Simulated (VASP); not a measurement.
Input of a VASP 6.6.1 run:

INCAR

```
PREC = Accurate
ENCUT = 520
EDIFF = 1E-7
ISMEAR = 0
SIGMA = 0.05
LREAL = F
LASPH = T
NELM = 100
ALGO = Fast
ISIF = 2
LWAVE = F
LCHARG = F
GGA = PE
NBANDS = 16
```

The input KPOINTS:

```
regular mesh
0
Gamma
  10 10 10
```

The input POSCAR:

```
ThAs
1.0
    0.0000000000      3.4001727133      3.4001727133
    3.4001727133      0.0000000000      3.4001727133
    3.4001727133      3.4001727133      0.0000000000
Th As
1 1
Direct
    0.0000000000      0.0000000000      0.0000000000
    0.2500000000      0.2500000000      0.2500000000
```

Potentials or basis: VASP PAW PBE potentials, release 64 (Th, As).

The run is started by

```bash
$ cat potpaw_PBE.64/Th/POTCAR potpaw_PBE.64/As/POTCAR > POTCAR
$ mpirun -np 1 vasp_std > vasp.out
```

What does it give for the band gap on the k mesh?

None (metal or under the smearing width).

Estimate the pressure.

-3.9 GPa.

Caveat: spin-orbit coupling is left out, which moves the levels of the heavy elements.

Cost: the PBE single point behind this (2 atoms in its input) needed 2.2 min of wall time on one MPI rank of Intel Xeon Platinum 8488C (Sapphire Rapids). The host was shared with other jobs.
